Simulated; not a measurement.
What a trial cell of CrTe3 relaxes into

All numbers below come from DFT PBE, scalar-relativistic, plane waves, PAW. Cutoff 420 eV, Γ-centred k mesh, Gaussian smearing, collinear spin, first started from parallel moments.

The start puts CrTe3 on the Cu3Au (L1_2) structure type (Pm-3m, No. 221), with Cr in place of Au, Te in place of Cu, at a guessed volume.

```xyz
4
Lattice="4.7609 0.0000 0.0000 0.0000 4.7609 0.0000 0.0000 0.0000 4.7609" Properties=species:S:1:pos:R:3 pbc="T T T"
Cr    0.0000    0.0000    0.0000
Te    0.0000    2.3804    2.3804
Te    2.3804    0.0000    2.3804
Te    2.3804    2.3804    0.0000
```

Cell and atoms relax at zero pressure; the relaxation can't lower the symmetry of the start.

The zero of energy is the elements' standard structures at the same level; no fitted shifts are applied.

Task: What does it relax into?

Result: It keeps Pm-3m (No. 221). The result has the Cu3Au (L1_2) structure. Conventional cell: a = 4.740 Å. Around Cr lie 12 Te at 3.35 Å; around Te lie 4 Cr at 3.35 Å and 8 Te at 3.35 Å.

```
Cr Te
1.0
     4.74045    0.00000    0.00000
     0.00000    4.74045    0.00000
     0.00000    0.00000    4.74045
Cr Te
1 3
Cartesian
  0.0000 0.0000 0.0000
  0.0000 2.3702 2.3702
  2.3702 0.0000 2.3702
  2.3702 2.3702 0.0000
```

Task: What are its volume, energy, gap and moment?

Result: The volume per atom is 26.63 Å³. The density is 6.78 g/cm³ and the energy over the elements is 0.58 eV/atom. The gap on the 10×10×10 mesh is 0 eV (a metal). The net moment per atom is 1.08 μB and the largest site moment is 4.27 μB.

The final run used a 10×10×10 mesh on its 4-atom cell and 0.10 eV smearing. The k mesh leaves about 4 meV/atom of noise in metals. Spin–orbit coupling is left out. A structure relaxed within its symmetry needn't be a true minimum.

Cost: 2 runs of about 1.1 core-minutes in all, on Intel Xeon 6975P-C (Granite Rapids) (shared hosts).